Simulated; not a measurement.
# Ga3As4Se: from a guess to a relaxed structure

These are results of an electronic-structure code, DFT PBE, scalar-relativistic, plane waves, PAW, not measurements. Cutoff 420 eV, Gaussian smearing, Γ-centred meshes. Cell and atoms relax first on a coarse mesh, the cell is then made exact in the group found at 0.06 to 0.08 Å, and last on a converged mesh; the steps can't lower the symmetry of their start. No spin polarisation.

Recipe of this trial structure of Ga3As4Se: random cell by space group and Wyckoff sites (Pm-3m, No. 221). Its size is a rough estimate.

```cif
data_structure
_symmetry_space_group_name_H-M 'P 1'
_symmetry_Int_Tables_number 1
_cell_length_a 5.9184
_cell_length_b 5.9184
_cell_length_c 5.9184
_cell_angle_alpha 90.000
_cell_angle_beta 90.000
_cell_angle_gamma 90.000
_cell_volume 207.30
loop_
_atom_site_label
_atom_site_type_symbol
_atom_site_fract_x
_atom_site_fract_y
_atom_site_fract_z
_atom_site_occupancy
Ga1 Ga 0.50000 0.00000 0.00000 1
Ga2 Ga 0.00000 0.50000 0.00000 1
Ga3 Ga 0.00000 0.00000 0.50000 1
As1 As 0.00000 0.50000 0.50000 1
As2 As 0.50000 0.00000 0.50000 1
As3 As 0.50000 0.50000 0.00000 1
As4 As 0.50000 0.50000 0.50000 1
Se1 Se 0.00000 0.00000 0.00000 1
```

Formation energies are uncorrected and refer to the elements' standard structures at the same level.

**Question.** Describe the relaxed structure.

**Answer.** The symmetry stays Pm-3m (No. 221). The volume per atom shrinks by 22.7 %, from 25.9 to 20.0 Å³. The shortest distance goes from 2.96 Å (Ga–As, Ga–Se and As–As) to 2.72 Å (Ga–As, Ga–Se and As–As). Conventional cell: a = 5.432 Å. Ga is surrounded by 2 Se at 2.72 Å and 4 As at 2.72 Å; As on a site of symmetry 4/mmm is surrounded by 2 As at 2.72 Å and 4 Ga at 2.72 Å; As on a site of symmetry m-3m is surrounded by 6 As at 2.72 Å; Se is surrounded by 6 Ga at 2.72 Å.

Space group Pm-3m (No. 221). a = 5.432 Å, b = 5.432 Å, c = 5.432 Å, α = 90.00°, β = 90.00°, γ = 90.00°
```csv
atom,site,symmetry,x,y,z
Ga,3d,4/mm.m,0.5000,0.0000,0.0000
As,3c,4/mm.m,0.0000,0.5000,0.5000
As,1b,m-3m,0.5000,0.5000,0.5000
Se,1a,m-3m,0.0000,0.0000,0.0000
```

**Question.** How does it come out in energy, and is it a metal?

**Answer.** The formation energy is −0.09 eV/atom and the gap on the 6×6×6 mesh of the 8-atom cell is 0 eV (a metal).

The last run used Gaussian smearing of 0.10 eV. An odd number of electrons in the primitive cell allows no gap without spin; a larger cell or a magnetic state could open one. The cell is a metal run without spin; a magnetic state may lie lower. The reference forms of As and Se are held partly by dispersion forces, which this level lacks. Symmetry constrained the relaxation, so the result can be a saddle point. Another cell of the same search, in P3m1, lies 138 meV/atom lower, so this cell isn't the stable form at this level.

Time and hardware: 3 of the runs behind this (PBE cell relaxation; inputs of 8 atoms) took 43 s to 5.1 min of wall time each, on one thread of Intel Xeon at 2.5 GHz (Skylake/Cascade Lake). Launch command: `dft run input.yaml --threads 1 --pin off --max-ram 2560MiB --backend cpu --events-out ev --progress --plain --runs-dir out`. The hosts were shared with other jobs. The program was a development build.
